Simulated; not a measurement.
# Notes on a calculation: Na2Te in the antiCdI2 structure

Method: PBE, scalar-relativistic; no spin polarisation; PAW, 420 eV, 8×8×8 k-mesh, Gaussian smearing of 0.05 eV; PAW files: the program's generated set soft_2.

This is a trial structure; measured cells of the compound in the Crystallography Open Database are in space group Fm-3m.

Starting cell:

```xyz
3
Lattice="4.1111 0.0000 0.0000 -2.0555 3.5603 0.0000 0.0000 0.0000 6.6320" Properties=species:S:1:pos:R:3 pbc="T T T"
Na    0.0000    2.3735    1.6713
Na    2.0555    1.1868    4.9608
Te    0.0000    0.0000    0.0000
```

The runs in order:

```
run  level   k-mesh                    kind  V (Å³/atom)  P (GPa)  E − E(final) (meV/atom)  gap on the mesh (eV)
  1    PBE  10×10×6  cell and atoms relaxed        36.82      0.0                      0.0                  1.12
  2    PBE    8×8×8  cell and atoms relaxed        36.82      0.0                      0.0                  1.12
```

The final structure (symmetry read at 0.01 Å). The structure is trigonal, space group P-3m1 (No. 164). Conventional cell: a = 4.994 Å, b = 4.994 Å, c = 5.113 Å, α = 90.00°, β = 90.00°, γ = 120.00°. Around Na (site symmetry 3m) lie 3 Te at 3.08 Å. Te (site symmetry -3m) has 6 Na at 3.08 Å as nearest neighbours. (Neighbours are counted to 15 % beyond the shortest distance.)

At the final geometry the gap, band path included, is 1.11 eV. The elastic tensor is not positive definite, so the structure is mechanically unstable (smallest eigenvalue -2.2 GPa). Against the elements' standard states, run alike and uncorrected, the formation energy is -0.77 eV/atom. The runs in the table took roughly 2.7 core-minutes.

**Reading the result.**

Within 0.6 eV of the edges the projected states are 98 % Te 5p at the top of the valence band and 67 % Na 3s at the bottom of the conduction band. The lowest excitation takes an electron from Te back to Na, as in polar semiconductors.

Bader charges against formal ones: Na +0.80 (+1), Te −1.60 (−2). The cations give up 80 % of the formal charge; Bader charges stay under formal ones because the anions' density reaches into the cations' basins, though a share this high marks a strongly ionic bond.

Kohn–Sham gaps of semilocal functionals lie under measured ones, often by a third or more. For elements this heavy, spin–orbit coupling would shift levels and gaps; it isn't included here.

Hardware used for the timed run behind this: 2 threads of Arm Neoverse V1. The host was shared, and the program was a development build.
